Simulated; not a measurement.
## PaAs, relaxed from a CuPt-type start to space group Fm-3m (read at 0.02 Å)

Method: r²SCAN, scalar-relativistic; collinear spin; PAW, 500 eV, 10×10×10 k-mesh, Gaussian smearing of 0.05 eV; PAW files: the program's generated set soft_2.

```
CELL_PARAMETERS angstrom
2.04354 1.17984 3.33993
-2.04354 1.17984 3.33993
0.00000 -2.35968 3.33993
ATOMIC_POSITIONS crystal
Pa 0.50000 0.50000 0.50000
As 0.00000 0.00000 0.00000
```

This is a trial structure: such lanthanide and actinide compounds mostly take the rock-salt structure.

Magnetic state: non-magnetic, site spin moments none.

The cell above was scaled in volume, and shape and atoms were relaxed at each volume within its symmetry. Energies are counted from the cell above.

The cell is relaxed to zero pressure at this level.

```csv
V (Å³/atom),ΔE (meV/atom),P from the stress (GPa)
23.192,15.91,5.48
23.675,3.83,2.59
24.158,0.00,0.00
24.641,3.56,-2.31
25.125,13.72,-4.38
25.849,39.82,-7.08
```

**Question.** Do the energies and the pressures agree? Compare −ΔE/ΔV between neighbouring points (1 meV/Å³ = 0.1602 GPa) with the mean of their pressures.

**Answer.** 
```csv
interval (Å³/atom),−ΔE/ΔV (GPa),mean P (GPa)
23.19 to 23.68,4.0,4.0
23.68 to 24.16,1.3,1.3
24.16 to 24.64,-1.2,-1.2
24.64 to 25.12,-3.4,-3.3
25.12 to 25.85,-5.8,-5.7
```
They differ by 0.04 GPa at most.

**Question.** What do the two routes give for V0, B0 and B0′?

**Answer.** A third-order Birch–Murnaghan fit of the energies: V0 = 24.16 Å³/atom, B0 = 122 GPa, B0′ = 4.6. A polynomial of P in ln V, with B = −dP/d ln V at P = 0: V0 = 24.16 Å³/atom, B0 = 122 GPa, B0′ = 4.6.

B0·V0 = 122.3 GPa × 24.16 Å³ = 18.44 eV/atom sets the scale: near the minimum ΔE ≈ ½ B0 V0 x², with x = V/V0 − 1, and a pressure of 1.2 GPa squeezes the volume by about 1 %. At the ends of the curve: x = −4.0 % predicts 14.7 meV/atom and the run gives 15.9; x = +7.0 % predicts 45.2 meV/atom and the run gives 39.8. Compression costs more and expansion less than the parabola says, since the crystal stiffens as it shrinks; B0′ measures that.

For elements this heavy, spin–orbit coupling would shift levels and gaps; it isn't included here. The run wasn't fully tested for a lower electronic state. The starting moments died out; a magnetic state reached from other starts isn't excluded. The run is a metal.

Cost: 6 of the runs behind this (inputs of 2 atoms) took 98 s to 2.1 min of wall time each (median 1.9 min), on 2 threads (processor not recorded). The program was a development build.
